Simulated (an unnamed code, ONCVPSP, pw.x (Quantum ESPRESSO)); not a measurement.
Cu: does the ONCV potential hold in the solid?

```json
{
  "Element": "Cu",
  "Generator": "ONCVPSP 4.0.1.1 (patched build)",
  "Type": "optimised norm-conserving Vanderbilt (ONCV)",
  "Functional": "PBE",
  "Relativity": "scalar-relativistic",
  "Frozen core": "[Ar]",
  "Valence charge": "11",
  "Reference configuration": "3d10 4s1",
  "Partial waves": "4s: rc 2.50 bohr, ncon 5, nbas 9, qcut 2.9 1/bohr, 1 projector; p scattering state at 0.3 Ha: rc 2.45 bohr, ncon 4, nbas 8, qcut 3.4 1/bohr, 2 projectors, debl 1.6 Ha; 3d: rc 1.55 bohr, ncon 4, nbas 9, qcut 12.2 1/bohr, 2 projectors, debl 1 Ha",
  "Local potential": "polynomial inside 1.20 bohr (lpopt 1, dvloc0 4 Ha)",
  "Core correction": "Teter function, fcfact 4.5, rcfact 1.15"
}
```

In the p channel the program set the typed energies aside and used 0.050, 1.650 Ha.

Atomic tests: cutoffs needed: 53 Ha and 60 Ha (the cutoffs (Ha) at which the residual kinetic energy of the hardest occupied pseudo-wave falls to 1 and 0.1 mHa per electron); ghost test: no bound ghost flagged; GHOST(+) flagged for s at 26.9 eV; configuration tests: 1 of 4 tests not solved or not reliable.

Crystal test: bcc Cu in pw.x 7.5, no spin, 16³ k-points, Fermi–Dirac smearing 0.01 Ry, cutoffs 140/560 Ry. The reference is all-electron LAPW (unnamed code) with the same functional, mesh and smearing; V0 and B0 come from Birch–Murnaghan fits to the pressures at five volumes. Errors are pseudo minus all-electron; Δ is the rms difference of the E(V) curves that follow from these fits, minima aligned, over ±6 % about the mean V0. Mesh and smearing are coarse, so the numbers serve the comparison and aren't converged zero-temperature values; the lattice is a test structure that the element need not adopt.

All-electron: a0 = 2.885 Å (V0 = 12.01 Å³/atom), B0 = 138.4 GPa.

Q: How far does the potential miss the all-electron equation of state?

A: mean pressure error (GPa): -1.66; a0 (Å): 2.875; a0 error (%): -0.36; B0 error (%): +17.9; Δ (meV/atom): 4.3. The largest radius (2.50 bohr) exceeds half the bond length (2.36 bohr), so the spheres overlap, which is one possible source of error among others. This is a poor potential for the solid. The generator flags a localised state at positive energy (s at 27 eV). Atomic configuration tests: 1 of 4 tests not solved or not reliable.

| V (Å³/atom) | P all-electron (GPa) | P pseudo (GPa) |
| --- | --- | --- |
| 11.418 | 7.97 | 7.19 |
| 11.719 | 3.63 | 2.31 |
| 12.019 | -0.10 | -1.84 |
| 12.319 | -3.30 | -5.38 |
| 12.620 | -6.04 | -8.41 |

Q: At the middle volume, how do free energy and pressure move when the wave cutoff is lowered (ecutrho kept at four times it)?

A:

| cutoff (Ry) | shift of F (meV/atom) | shift of P (GPa) |
| --- | --- | --- |
| 63 | +30861.6 | -1384.91 |
| 84 | +4155.4 | -345.74 |
| 112 | +98.3 | -15.47 |

The run at the middle volume (145 k-points, 9 iterations) took about 95 s on one core of a shared host (Neoverse-N1, 64 threads, 124 GiB, load 53).
